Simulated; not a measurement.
Theory: DFT PBE, scalar-relativistic, plane waves, PAW, and for the lanthanide a 4f-in-core norm-conserving potential. All cells share a 660 eV cutoff and Γ-centred k meshes spaced at most about 0.3 Å⁻¹ (about 0.25 or finer for metals, 2π included). No spin polarisation.

Each guess is relaxed in cell and atoms at zero pressure, on a coarse mesh first where it starts far from rest and then on a converged one. The steps can't lower the symmetry of the start, but it can rise. Energies are static (0 K, no zero-point motion).

Two unrelaxed guesses for PrZn:

A.

```
Pr Zn
1.0
     0.00000    2.66796    2.66796
     2.66796    0.00000    2.66796
     2.66796    2.66796    0.00000
Pr Zn
1 1
Direct
  0.00000 0.00000 0.00000
  0.50000 0.50000 0.50000
```

B.

```
Pr Zn
1.0
     3.53539    0.00000    0.00000
     0.00000    3.53539    0.00000
     0.00000    0.00000    3.53539
Pr Zn
1 1
Cartesian
  0.0000 0.0000 0.0000
  1.7677 1.7677 1.7677
```

Task: Which guess leads to the lower structure, and by how much?

Result: B ends lower, by 0.31 eV/atom. A: Fm-3m at 19.0 Å³/atom → Fm-3m (rock salt type) at 29.8 Å³/atom; B: Pm-3m at 22.1 Å³/atom → Pm-3m (caesium chloride type) at 25.4 Å³/atom. Counting all near atoms (those within 1.25 times the shortest distance at each site; a plus sign parts nearer from farther groups), the end of A has Pr 6, Zn 6 and the end of B has Pr 8+6, Zn 8+6. End of A. Conventional cell: a = 6.198 Å. Pr is surrounded by 6 Zn at 3.10 Å and 12 Pr at 4.38 Å; around Zn lie 6 Pr at 3.10 Å. End of B. Conventional cell: a = 3.705 Å. Around Pr lie 8 Zn at 3.21 Å and 6 Pr at 3.71 Å; Zn has 8 Pr at 3.21 Å and 6 Zn at 3.71 Å.

Cells without such a test can be saddle points. Shaken at random and relaxed again, the end of B came back.

The lanthanide is trivalent by construction, without f bands, f moments or other valences.
